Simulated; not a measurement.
The cell is SiS₂ as a 1T monolayer; cell and atoms were relaxed with r2SCAN. The sheet's in-plane cell has a = 3.288 Å, b = 3.288 Å (γ = 120.0°), and its outermost atoms lie 2.62 Å apart along the normal. Si is surrounded by 6 S at 2.31 Å; S is surrounded by 3 Si at 2.31 Å.

```xyz
3
Lattice="3.2882 0.0000 0.0000 -1.6441 2.8477 0.0000 0.0000 0.0000 28.9831" Properties=species:S:1:pos:R:3 pbc="T T F"
Si    0.0000    0.0000    9.0000
S     0.0000    1.8984   10.3112
S     1.6441    0.9492    7.6888
```
The sheet repeats along a and b alone.

4 runs of the program on this cell differ in the functional (and in the settings that go with it). Levels are in eV from each run's valence top; v1 is the last filled band, c1 the first empty one.

Run A, mean stress -0.9 N/m (compression positive):
```
point     v5     v3     v1    c1    c2    c3
    Γ  -1.29  -0.49  -0.46  5.74  6.33  7.13
    M  -6.38  -2.84  -0.66  3.00  6.97  7.13
    K  -5.37  -4.83  -1.17  4.99  8.51  8.51
```

Run B, mean stress +0.8 N/m (compression positive):
```
point     v5     v3     v1    c1    c2    c3
    Γ  -1.08  -0.46  -0.39  3.95  4.57  5.24
    M  -5.75  -2.50  -0.59  1.43  5.18  5.40
    K  -4.84  -4.35  -1.01  3.26  6.64  6.64
```

Run C, mean stress -2.1 N/m (compression positive):
```
point     v5     v3     v1    c1    c2    c3
    Γ  -1.12  -0.46  -0.40  3.78  4.42  5.14
    M  -5.79  -2.51  -0.60  1.28  5.01  5.29
    K  -4.88  -4.38  -1.02  3.13  6.50  6.50
```

Run D, mean stress +1.3 N/m (compression positive):
```
point     v5     v3     v1     c1     c2     c3
    Γ  -1.82  -0.63  -0.53   9.94   9.99  10.78
    M  -7.83  -3.57  -0.76   8.43  12.76  12.86
    K  -6.50  -5.94  -1.50  10.68  14.28  14.28
```

**Question.** Match the runs to LDA, PBE, PBE0, Hartree-Fock.

**Answer.** A is PBE0, B is PBE, C is LDA, D is Hartree-Fock. In order of the gap: LDA 1.28, PBE 1.43, PBE0 3.00, Hartree-Fock 8.43 eV.

These are computed values for a spin-unpolarised cell that may be hypothetical; none is a measurement.

The stress of a hybrid is loosely converged in these runs.

The meshes of the hybrids are coarse, so their gaps aren't converged to the digits shown.

Run times: 6 timed runs behind this (inputs of 3 atoms) took 2.2 to 29 s of wall time each (median 5.6 s), on 2 threads of AMD EPYC 7R13 (Zen 3), plus one NVIDIA H100 GPU for 4 of the runs. Among them: LDA single point, 2.2 s on 2 threads; PBE band structure, 3 s on 2 threads; PBE relaxation, 4.9 s on one NVIDIA H100 GPU, with 2 threads; r2SCAN relaxation, 6.3 s on one NVIDIA H100 GPU, with 2 threads; PBE0 single point, 15 s on one NVIDIA H100 GPU, with 2 threads. Each time covers all that its run computed. The hosts were shared, so the times are rough. The program was a development build.
